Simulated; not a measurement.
Method: DFT PBE, scalar-relativistic, plane waves, PAW. All cells share a 420 eV cutoff and Γ-centred k meshes spaced about 0.3 Å⁻¹ or finer (0.25 for metals, 2π included). No spin polarisation.

All energies are static (0 K, no zero-point motion).

Two forms of BaAgF3 were relaxed alike.

1.

Space group Imma (No. 74). a = 5.871 Å, b = 10.180 Å, c = 6.485 Å, α = 90.00°, β = 90.00°, γ = 90.00°
```tsv
atom	site	symmetry	x	y	z
Ba	4e	mm2	0.0000	0.2500	0.4812
Ag	4a	2/m..	0.5000	0.0000	0.5000
F	4e	mm2	0.5000	0.2500	0.6251
F	8g	.2.	0.2500	0.4052	0.2500
```

2.

Space group R32:H (No. 155). a = 6.339 Å, b = 6.339 Å, c = 9.714 Å, α = 90.00°, β = 90.00°, γ = 120.00°
```tsv
atom	site	symmetry	x	y	z
Ba	3b	32	0.3333	0.6667	0.1667
Ag	3a	32	0.0000	0.0000	0.0000
F	9d	.2	0.3104	0.3333	0.3333
```

Task: Which is lower in energy, and by how much?

Result: Cell 1 is lower, by 4 meV/atom. Cell 1 has space group Imma (No. 74), 19.4 Å³/atom and a gap of 1.61 eV on its mesh; cell 2 has space group R32 (No. 155), 22.5 Å³/atom and a gap of 2.58 eV. Counting F atoms around Ag and Ba (those within 1.25 times the shortest such distance or 1.15 times the sum of covalent radii, 1.27 where that leaves under three; a plus sign parts nearer from farther groups; the shortest distance is added where it exceeds 1.18 times the sum of covalent radii), cell 1 has Ba 5+2, Ag 4+2 from 2.4 Å and cell 2 has Ba 6, Ag 3. The denser one is the lower, and pressure would at first widen the difference. In cell 1, Ba has 5 F at 2.55–2.63 Å, 2 F at 3.08 Å, 6 Ag at 3.89–4.03 Å and 1 F at 3.93 Å; around Ag lie 4 F at 2.39 Å, 2 F at 2.67 Å and 6 Ba at 3.89–4.03 Å; F on a site of symmetry mm2 is surrounded by 1 Ba at 2.55 Å, 2 Ag at 2.67 Å, 2 Ba at 3.08 Å and 6 F at 3.25–3.35 Å; 1 more site not described. In cell 2, around Ba lie 6 F at 2.61 Å; Ag is surrounded by 3 F at 2.26 Å; F has 1 Ag at 2.26 Å and 2 Ba at 2.61 Å. Both come from trial cells of a structure search, whose lowest cell (Cmcm, 18.4 Å³/atom) lies 40 meV/atom below the lower of the two.

Kohn–Sham gaps at this level usually fall short of measured ones. Cells relaxed within their symmetry can be saddle points. Some structure types and database cells were kept out of the candidates from the start, so a known form may be missing.

Timing: 3 of the runs behind this (PBE cell relaxation; inputs of 5 to 10 atoms) took 1.8 to 8.4 min of wall time each, on one thread of Intel Xeon Platinum 8375C (Ice Lake). Launch command: `dft run input.yaml --threads 1 --pin off --max-ram 2560MiB --backend cpu --events-out ev --progress --plain --runs-dir out`. The hosts were shared with other jobs. The program was a development build.
